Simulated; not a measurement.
Simulated. Plane-wave DFT: an element X is put into a periodic supercell of the crystal below and the atoms relax. X is one of the candidates, and is told by the neutral defect's formation energy over the elements (uncorrected), its moments where the run had spin, and its relaxed neighbours, eight at most.

```
cell
1.0
     7.5064    0.0000    0.0000
     0.0000    4.6585    0.0000
     0.0000    0.0000    5.9737
Yb Ag
4 4
Direct
  0.8211 0.2500 0.1363
  0.3211 0.2500 0.3637
  0.1789 0.7500 0.8637
  0.6789 0.7500 0.6363
  0.9618 0.2500 0.6379
  0.4618 0.2500 0.8621
  0.0382 0.7500 0.3621
  0.5382 0.7500 0.1379
```

| quantity | value |
| --- | --- |
| host atoms in supercell | 32 |
| functional | PBE |
| wave cutoff | 420 eV |
| k mesh | 3, 3, 3 |
| k shift | 0, 0, 0 mesh steps |
| gaussian smearing | 0.05 eV |
| start displacement | 0.05 angstrom |
| electrons started on | no chosen atoms |
| candidate elements | O, F, Na, P, Ti, Sr |
| found formation energy | -4.606 eV |
| found largest move from host sites | 0.368 angstrom |

```csv
supercell vector,supercell times a (host cell vectors),supercell times b (host cell vectors),supercell times c (host cell vectors)
A,1,0,-1
B,-1,0,-1
C,0,2,1
```

```tsv
change element	change kind	change place a (host cell vectors)	change place b (host cell vectors)	change place c (host cell vectors)
X	interstitial	-0.8438	0.25	-1
```

| found neighbour element | found neighbour distance (angstrom) |
| --- | --- |
| Yb | 2.351 |
| Yb | 2.362 |
| Yb | 2.433 |
| Yb | 2.433 |
| Ag | 2.985 |

Task: Which element is X?

Result: F.

Caveats: 4f shell without a U, which puts 4f levels too near the Fermi level; one random start near the defect, so other minima are possible; the supercell is small.

Wall time of the runs: PBE single point (32 atoms), 32 s; PBE cell relaxation (2 runs, 8 atoms), 75 s to 3 min each; PBE relaxation (33 atoms), 16 min. They ran on 8 threads of Intel Xeon Platinum 8259CL (Skylake/Cascade Lake). Launch command: `dft run input.yaml --threads 8 --pin off --max-ram 14336MiB --backend cpu --events-out ev --progress --plain --runs-dir out`. This isn't a like-for-like benchmark. The machines were shared, so the times are rough. The program was a development build.
